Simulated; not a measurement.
# MgCl2: the band gap up the ladder of functionals

One table from this session's results is given with a row withheld; the runs are named, their logs left out.

The runs shown are made with an electronic-structure code. PAW datasets, plane waves. All values are calculated for a non-magnetic cell, which may be hypothetical.

### The cell

The cell was relaxed beforehand with r2SCAN.

In-plane lattice: a = 3.640 Å, b = 3.640 Å, γ = 120.0°; thickness between the outer nuclei 2.73 Å. Mg has 6 Cl at 2.51 Å; Cl has 3 Mg at 2.51 Å.

Coordinates:

```cif
data_structure
_symmetry_space_group_name_H-M 'P 1'
_symmetry_Int_Tables_number 1
_cell_length_a 3.6396
_cell_length_b 3.6396
_cell_length_c 29.3898
_cell_angle_alpha 90.000
_cell_angle_beta 90.000
_cell_angle_gamma 120.000
_cell_volume 337.17
loop_
_atom_site_label
_atom_site_type_symbol
_atom_site_fract_x
_atom_site_fract_y
_atom_site_fract_z
_atom_site_occupancy
Mg1 Mg 0.00000 0.00000 0.30623 1
Cl1 Cl 0.33333 0.66667 0.35273 1
Cl2 Cl 0.66667 0.33333 0.25973 1
```
Periodic in the plane only; c spans the vacuum.

Set-up of the first run:

input.yaml

```yaml
crystal:
  lattice:
    - [3.6396486062, 0.0, 0.0]
    - [-1.8198243031, 3.1520281538, 0.0]
    - [0.0, 0.0, 29.38984906]
  atoms:
    - { symbol: Mg, position: [0.0, 0.0, 0.3062281804] }
    - { symbol: Cl, position: [0.3333333333, 0.6666666667, 0.3527264277] }
    - { symbol: Cl, position: [0.6666666667, 0.3333333333, 0.2597299331] }
  periodic: [true, true, false]
kpoints:
  mp_grid: { grid: [12, 12, 1] }
  band_path:
    path:
      - [0, 0, 0]
      - [0.5, 0, 0]
      - [0.3333333333333, 0.3333333333333, 0]
      - [0, 0, 0]
    npoints: 10
hamiltonian:
  xc: pbe
scf:
  occupations: { method: fermi_dirac, width: 0.02 }
  n_extra_bands: 4
output:
  forces: true
  stress: true
  eigenvalues: true
```

The run is started by

```bash
> dft run input.yaml --threads 2 --pin off --max-ram 20275MiB --backend cpu --events-out ev --progress --plain --runs-dir out
```

Among the steps run: PBE bands along the symmetry lines; r2SCAN; HSE06; PBE0; Single point with LDA; Single point with r2SCANh; r2SCAN0.

One of the session's tables, all rows but one given; the rest of the session is left out.

| level | gap (eV) |
| --- | --- |
| PBE | 6.09 |
| r2SCAN | 7.04 |
| HSE06 | 7.47 |
| PBE0 | 8.20 |
| LDA | 5.81 |
| r2SCANh | 7.73 |
| r2SCAN0 | ? |

**Question.** Estimate the row for r2SCAN0.

Worked estimate for «gap (eV)». Against the share of exact exchange, r2SCAN (0, 7.04), r2SCANh (0.1, 7.73) give a slope of 6.90 per unit share; at 0.25 the line stands at 8.76.

As computed: gap (eV): 8.77. In «gap (eV)» the line misses by -0.01.

Meshes: PBE 12×12×1, r2SCAN 12×12×1, HSE06 6×6×1, PBE0 6×6×1, LDA 12×12×1, r2SCANh 6×6×1, r2SCAN0 6×6×1

The gap runs from 5.81 eV (LDA) to 8.77 eV (r2SCAN0). Against HSE06, PBE is short by 1.38 eV, at 82 % of it, and r2SCAN 94 %. PBE0 lies 0.73 eV above HSE06, which differs from it by screening the long-range exchange.

Limits of these values: Warnings in the runs' records: stress exchange threshold loose, stress scf threshold loose.

Wall times with 3 atoms in the input: LDA single point, 3.5 s on 2 threads; PBE band structure, 4.2 s on 2 threads; r2SCAN single point, 7.4 s on 2 threads; PBE0 single point, 21 s on one NVIDIA H100 GPU, with 2 threads; HSE06 single point, 27 s on one NVIDIA H100 GPU, with 2 threads; r2SCANh single point, 62 s on one NVIDIA H100 GPU, with 2 threads; r2SCAN0 single point, 65 s on one NVIDIA H100 GPU, with 2 threads. They ran on 2 threads of AMD EPYC 7R13 (Zen 3), plus one NVIDIA H100 GPU for 4 of the runs. This isn't a like-for-like benchmark. The hosts were shared, so the times are rough. The program was a development build.
